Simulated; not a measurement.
# What a trial cell of Mn₃Sn relaxes into

The calculation used DFT r2SCAN, scalar-relativistic, plane waves, PAW. Cutoff 500 eV, Γ-centred k mesh, Gaussian smearing, collinear spin, first started from parallel moments.

The start puts Mn₃Sn on the A15 structure type (Pm-3n, No. 223), with Sn in place of Si, Mn in place of Cr, at a guessed volume.

```xyz
8
Lattice="4.8889 0.0000 0.0000 0.0000 4.8889 0.0000 0.0000 0.0000 4.8889" Properties=species:S:1:pos:R:3 pbc="T T T"
Mn    0.0000    2.4444    1.2222
Mn    0.0000    2.4444    3.6667
Mn    1.2222    0.0000    2.4444
Mn    3.6667    0.0000    2.4444
Mn    2.4444    3.6667    0.0000
Mn    2.4444    1.2222    0.0000
Sn    0.0000    0.0000    0.0000
Sn    2.4444    2.4444    2.4444
```

Cell and atoms relax at zero pressure; the relaxation can't lower the symmetry of the start. After a coarse first stage the cell is made exact in the group found at 0.06 Å.

The zero of energy is the elements' standard structures at the same level; no fitted shifts are applied.

(1) Which crystal results?

(2) What are its volume, energy, gap and moment?

Results:

(1) It keeps Pm-3n (No. 223). The result still has the A15 structure. Conventional cell: a = 5.127 Å. Around Mn lie 2 Mn at 2.56 Å, 4 Sn at 2.87 Å and 8 Mn at 3.14 Å; Sn has 12 Mn at 2.87 Å.

```xyz
8
Lattice="5.1275 0.0000 0.0000 0.0000 5.1275 0.0000 0.0000 0.0000 5.1275" Properties=species:S:1:pos:R:3 pbc="T T T"
Mn    0.0000    2.5637    1.2819
Mn    0.0000    2.5637    3.8456
Mn    1.2819    0.0000    2.5637
Mn    3.8456    0.0000    2.5637
Mn    2.5637    3.8456    0.0000
Mn    2.5637    1.2819    0.0000
Sn    0.0000    0.0000    0.0000
Sn    2.5637    2.5637    2.5637
```

(2) The volume per atom is 16.85 Å³ and the density is 6.98 g/cm³. The energy over the elements is -0.07 eV/atom. The gap on the 8×8×8 mesh is 0 eV (a metal), the net moment per atom is 2.83 μB and the largest site moment is 3.74 μB.

The final run used a 8×8×8 mesh on its 8-atom cell and 0.10 eV smearing. For metals, differences of a few meV/atom aren't resolved. The magnetic state reached may not be the lowest. Symmetry constrained the relaxation, so the result can be a saddle point.

Cost: 3 runs of about 12 core-minutes in all, on Arm Neoverse V2 (shared hosts).